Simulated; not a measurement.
Stability checks on a candidate for CrSi8Mo3

It was reached by relaxing an invented guess, and it needn't be the stable form of this composition.

The calculation used DFT PBE, scalar-relativistic, plane waves, PAW. Settings of the last relaxation (12-atom cell): 420 eV, 8×8×6 k points, Gaussian smearing of 0.10 eV, no spin polarisation.

```cif
data_structure
_symmetry_space_group_name_H-M 'P 1'
_symmetry_Int_Tables_number 1
_cell_length_a 4.5097
_cell_length_b 4.5097
_cell_length_c 7.7969
_cell_angle_alpha 90.000
_cell_angle_beta 90.000
_cell_angle_gamma 90.000
_cell_volume 158.57
loop_
_atom_site_label
_atom_site_type_symbol
_atom_site_fract_x
_atom_site_fract_y
_atom_site_fract_z
_atom_site_occupancy
Cr1 Cr 0.00000 0.00000 0.50000 1
Si1 Si 0.00000 0.50000 0.66155 1
Si2 Si 0.00000 0.00000 0.17030 1
Si3 Si 0.50000 0.50000 0.16578 1
Si4 Si 0.50000 0.00000 0.66155 1
Si5 Si 0.00000 0.50000 0.33845 1
Si6 Si 0.00000 0.00000 0.82970 1
Si7 Si 0.50000 0.50000 0.83422 1
Si8 Si 0.50000 0.00000 0.33845 1
Mo1 Mo 0.00000 0.50000 0.00000 1
Mo2 Mo 0.50000 0.50000 0.50000 1
Mo3 Mo 0.50000 0.00000 0.00000 1
```

Energies over the elements count from the elements' standard structures at the same level, with no fitted energy shifts.

Problem. These tests were run: energy against the elements; random kick, then relaxation without symmetry; phonons on a 2×2×1 q mesh; elastic tensor. What do they show?

Solution.

```json
{"test": "energy against the elements", "result": "−0.44 eV/atom"}
{"test": "random kick, then relaxation without symmetry", "result": "returns"}
{"test": "phonons on a 2×2×1 q mesh", "result": "no imaginary mode on the mesh"}
{"test": "elastic tensor", "result": "least eigenvalue 126 GPa"}
```

It fails none of these tests. Other phases of the system weren't compared here, so this isn't yet thermodynamic stability.

Trial moments died out on the coarse mesh, so the last step has no spin; another magnetic start might hold. The kick test ran on a coarse mesh. The run for the phonons used an 8×8×6 k mesh and Fermi–Dirac smearing of 0.15 eV. The run for the elastic tensor used an 8×8×6 k mesh and Fermi–Dirac smearing of 0.15 eV.

Wall time of the runs, where recorded: PBE single point (2 runs, 12 atoms), 1 to 4.8 s each; PBE cell relaxation (12 atoms), 9.4 s; PBE elastic-constant run (12 atoms), 5.3 min; PBE phonon run, 11 min. They ran on 4 threads of Intel Xeon 6975P-C (Granite Rapids). Launch command: `dft run input.yaml --threads 4 --pin off --max-ram 8192MiB --backend cpu --events-out ev --progress --plain --runs-dir out`. Each time covers all that its run computed. The hosts were shared, and the program was a development build.
